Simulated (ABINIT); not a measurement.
The system is AgAu.

```
Ag Au
1.0
     3.05738    0.00000    0.00000
     0.00000    3.05738    0.00000
     0.00000    0.00000    4.29529
Ag Au
1 1
Cartesian
  0.0000 0.0000 0.0000
  1.5287 1.5287 2.1476
```

The cell was built by a generator and needn't be a form met in nature.

- Program: ABINIT 10.8.3 (patched build)
- Task: single point
- Functional: PBE
- Potentials or basis: JTH PAW PBE v2.0
- Cutoff: 544 eV
- k mesh: 9 × 9 × 6
- Occupations: fermi-dirac, width 0.05 eV
- Spin: no spin polarisation

On this cell: pressure -9.5 GPa; largest force under 0.003 eV/Å; band gap on the k mesh none (metal or under the smearing width).

The same run follows on a disturbed copy (atoms moved at random, drawn with an rms of 0.05 Å):

```
Ag Au
1.0
     3.05738    0.00000    0.00000
     0.00000    3.05738    0.00000
     0.00000    0.00000    4.29529
Ag Au
1 1
Cartesian
  0.0263 -0.0094 -0.0295
  1.5104 1.5387 2.1473
```

What changes?

The energy (extrapolated to zero smearing) moves by +1.2 meV/atom; pressure -9.4 GPa; largest force 0.091 eV/Å; band gap on the k mesh none (metal or under the smearing width).

Forces on the atoms (eV/Å):
```
Ag  -0.048  0.021  0.074
Au   0.048 -0.021 -0.074
```

Stress tensor (GPa, compression positive):
```
-9.77 -0.02 -0.06
-0.02 -9.76  0.02
-0.06  0.02 -8.63
```

Time and hardware: of two timed runs behind this (PBE single point; inputs of 2 atoms), the shorter needed 60 s of wall time and the longer 3.6 min, on one thread of Arm Neoverse V1. Launch command: `abinit run.abi > log 2>&1`. The hosts were shared, so the times are rough.
